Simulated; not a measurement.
## two structures of Ga3Sn: a comparison of enthalpies under pressure, step by step

With the program, Python API.

At the Python prompt:
```pycon
>>> import warnings
>>> import dft as az
>>> import numpy as np
>>> def reo3(A, B, a):
...     return (
...         az.Lattice.cubic(a)
...         .space_group(221)
...         .atom(A, [0, 0, 0])
...         .atom(B, [0.5, 0, 0])
...     )
...
>>> def cu3au(first, second, a):
...     return (
...         az.Lattice.cubic(a)
...         .space_group(221)
...         .atom(first, [0, 0, 0])
...         .atom(second, [0, 0.5, 0.5])
...     )
...
>>> def run_phase(name, crystal, pressure=0.0):
...     calc = (
...         crystal.calculation()
...         .functional("lda")
...         .basis(16 * az.Ha)
...         .accuracy("medium")
...         .scf(max_iterations=100)
...         .kpoints(spacing=0.26)
...         .occupations("cold", width=0.1)
...     )
...     calc = calc.relax(force_tolerance=0.03, max_steps=60, cell=True, pressure=pressure)
...     return calc.run()
...
>>> def volume_per_atom(outcome):
...     return abs(np.linalg.det(outcome.lattice.cell_ang)) / len(outcome.lattice.sites)
...
>>> warnings.simplefilter("ignore")
>>> phases = {}
>>> phases["ReO3"] = reo3("Sn", "Ga", 4.77)
>>> phases["Cu3Au"] = cu3au("Sn", "Ga", 4.37)
>>> # H = E + PV, with 1 eV per cubic angstrom equal to 160.2 GPa
>>> pressures = [0, 5, 10, 20]
>>> enthalpy, volume = {name: [] for name in phases}, {name: [] for name in phases}
>>> for p in pressures:
...     for name, crystal in phases.items():
...         o = run_phase(name, crystal, pressure=p)
...         volume[name].append(volume_per_atom(o))
...         enthalpy[name].append(o.report["energy_sigma0_ev"] / len(o.lattice.sites) + p * volume[name][-1] / 160.21766)
...
>>> gap = np.array(enthalpy["Cu3Au"]) - np.array(enthalpy["ReO3"])
>>> rows = [(p, va, vb, 1000 * d) for p, va, vb, d in zip(pressures, volume["ReO3"], volume["Cu3Au"], gap)]
>>> print("   P (GPa)  V ReO3 (A^3/atom)  V Cu3Au (A^3/atom)  H(Cu3Au) - H(ReO3) (meV/atom)")
   P (GPa)  V ReO3 (A^3/atom)  V Cu3Au (A^3/atom)  H(Cu3Au) - H(ReO3) (meV/atom)
>>> for row in rows:
...     print(f"{row[0]:10d}  {row[1]:17.3f}  {row[2]:18.3f}  {row[3]:+29.1f}")
...
         0             37.975              19.460                         -782.9
         5             32.853              18.181                        -1294.5
        10             29.930              17.284                        -1717.7
        20             26.407              15.956                        -2430.0
>>> crossings = [p0 - g0 * (p1 - p0) / (g1 - g0) for p0, p1, g0, g1 in zip(pressures, pressures[1:], gap, gap[1:]) if g0 * g1 < 0]
>>> print("crossing near", [round(float(p), 1) for p in crossings], "GPa") if crossings else print("no crossing in this range")
no crossing in this range
```

What to keep in mind:
- The settings weren't tested for convergence.
- At a fixed pressure a relaxation lowers the enthalpy F + PV, while F alone can rise.
- For the metals among these phases the mesh is modest: differences between phases can be off by up to 40 meV an atom.
- Only these two structures are compared, at zero temperature and with their symmetry kept; either may be hypothetical, and another phase may be lower than both. Differences under about 40 meV an atom lie within the error of mesh and functional.
- The cells are prototypes set up for this calculation and needn't exist.
- Run time: 2.9 min on 1 thread of Arm Neoverse V1 (shared host), peak memory 0.48 GiB.
